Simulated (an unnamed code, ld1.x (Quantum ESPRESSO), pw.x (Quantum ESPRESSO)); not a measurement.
phosphorus: does the ultrasoft potential hold in the solid?

- Element: phosphorus
- Generator: ld1.x (Quantum ESPRESSO) 7.5
- Type: ultrasoft
- Functional: PBE
- Relativity: scalar-relativistic
- Frozen core: [Ne]
- Valence charge: 5
- Reference configuration: 3s1 3p4
- Partial waves: 3s (bound): rcut 1.40, rcutus 1.50 bohr; 3s channel at -0.8 Ry: rcut 1.40, rcutus 1.50 bohr; 3p (bound): rcut 1.45, rcutus 1.65 bohr; 3p channel at 3.6 Ry: rcut 1.45, rcutus 1.65 bohr; 3d channel at -0.05 Ry: rcut 1.35, rcutus 1.65 bohr; 3d channel at 1.8 Ry: rcut 1.35, rcutus 1.65 bohr
- Local potential: all-electron potential smoothed inside 1.60 bohr (lloc = -1)
- Core correction: none
- Augmentation charge: built from norm-conserving waves at rcut, not smoothed further

Crystal test: diamond P in pw.x 7.5, no spin, 8³ k-points, Fermi–Dirac smearing 0.01 Ry, cutoffs 40/600 Ry. The reference is all-electron LAPW (unnamed code) with the same functional, mesh and smearing; V0 and B0 come from Birch–Murnaghan fits to the pressures at five volumes. Errors are pseudo minus all-electron; Δ is the rms difference of the E(V) curves that follow from these fits, minima aligned, over ±6 % about the mean V0. Mesh and smearing are coarse, so the numbers serve the comparison and aren't converged zero-temperature values; the lattice is a test structure that the element need not adopt.

```json
{"V (Å³/atom)": "19.902", "P all-electron (GPa)": "1.99", "P pseudo (GPa)": "2.04"}
{"V (Å³/atom)": "20.425", "P all-electron (GPa)": "0.85", "P pseudo (GPa)": "0.89"}
{"V (Å³/atom)": "20.949", "P all-electron (GPa)": "-0.21", "P pseudo (GPa)": "-0.19"}
{"V (Å³/atom)": "21.473", "P all-electron (GPa)": "-1.21", "P pseudo (GPa)": "-1.20"}
{"V (Å³/atom)": "21.996", "P all-electron (GPa)": "-2.14", "P pseudo (GPa)": "-2.14"}
```

All-electron: a0 = 5.504 Å (V0 = 20.84 Å³/atom), B0 = 41.6 GPa.

Pseudopotential: mean pressure error (GPa): +0.03; a0 (Å): 5.505; a0 error (%): +0.02; B0 error (%): +0.9; Δ (meV/atom): 0.1.

**Question.** At the middle volume, how do free energy and pressure move when the wave cutoff is lowered (ecutrho held at 600 Ry)?

**Answer.**

```json
{"cutoff (Ry)": "18", "shift of F (meV/atom)": "+64.2", "shift of P (GPa)": "-0.34"}
{"cutoff (Ry)": "24", "shift of F (meV/atom)": "+23.4", "shift of P (GPa)": "-0.14"}
{"cutoff (Ry)": "32", "shift of F (meV/atom)": "+4.2", "shift of P (GPa)": "-0.16"}
```

Input at the middle volume:

```
&control
  calculation='scf', prefix='x', pseudo_dir='./', outdir='./tmp', tstress=.true., disk_io='none'
/
&system
  ibrav=0, nat=2, ntyp=1, ecutwfc=40, ecutrho=600, nbnd=12,
  occupations='smearing', smearing='fd', degauss=0.01
/
&electrons
  conv_thr=1e-09, mixing_beta=0.4, electron_maxstep=70
/
ATOMIC_SPECIES
P 1.0 P.UPF
CELL_PARAMETERS angstrom
  0.00000000 2.75668895 2.75668895
  2.75668895 0.00000000 2.75668895
  2.75668895 2.75668895 0.00000000
ATOMIC_POSITIONS crystal
P 0.0000 0.0000 0.0000
P 0.2500 0.2500 0.2500
K_POINTS automatic
8 8 8 0 0 0
```

```bash
pw.x < P.scf.in > P.scf.out
```

Lines of the output:

```
Message from routine setup:
     using ibrav=0 with symmetry is DISCOURAGED, use correct ibrav instead
     lattice parameter (alat)  =       7.3672  a.u.
     unit-cell volume          =     282.7417 (a.u.)^3
     number of electrons       =        10.00
     number of Kohn-Sham states=           12
     kinetic-energy cutoff     =      40.0000  Ry
     charge density cutoff     =     600.0000  Ry
     scf convergence threshold =      1.0E-09
     Exchange-correlation= PBE
     number of k points=    29  Fermi-Dirac smearing, width (Ry)=  0.0100
     iteration #  1     ecut=    40.00 Ry     beta= 0.40
     total energy              =     -26.32135897 Ry
     estimated scf accuracy    <       0.04489925 Ry
     iteration #  2     ecut=    40.00 Ry     beta= 0.40
     total energy              =     -26.31907562 Ry
     estimated scf accuracy    <       0.00912334 Ry
     iteration #  3     ecut=    40.00 Ry     beta= 0.40
     total energy              =     -26.32006511 Ry
     estimated scf accuracy    <       0.00013173 Ry
     iteration #  4     ecut=    40.00 Ry     beta= 0.40
     total energy              =     -26.32008128 Ry
     estimated scf accuracy    <       0.00000391 Ry
     iteration #  5     ecut=    40.00 Ry     beta= 0.40
     total energy              =     -26.32008222 Ry
     estimated scf accuracy    <       0.00000015 Ry
     iteration #  6     ecut=    40.00 Ry     beta= 0.40
     total energy              =     -26.32008226 Ry
     estimated scf accuracy    <          1.8E-09 Ry
     iteration #  7     ecut=    40.00 Ry     beta= 0.40
     total energy              =     -26.32008226 Ry
     estimated scf accuracy    <          1.0E-09 Ry
     iteration #  8     ecut=    40.00 Ry     beta= 0.40
     the Fermi energy is     6.6673 ev
!    total energy              =     -26.32008226 Ry
     estimated scf accuracy    <          4.7E-11 Ry
     smearing contrib. (-TS)   =      -0.00744514 Ry
     The total energy is F=E-TS. E is the sum of the following terms:
     one-electron contribution =       3.58687469 Ry
     hartree contribution      =       2.54276491 Ry
     xc contribution           =      -6.59087657 Ry
     ewald contribution        =     -25.85140014 Ry
     convergence has been achieved in   8 iterations
          total   stress  (Ry/bohr**3)                   (kbar)     P=       -1.91
     Message from routine punch:
     Nothing written, as per user request (disk_io='none')
```

The run at the middle volume (29 k-points, 8 iterations) took about 13 s on one core of a shared host (Neoverse-V1, 32 threads, 247 GiB, load 27).
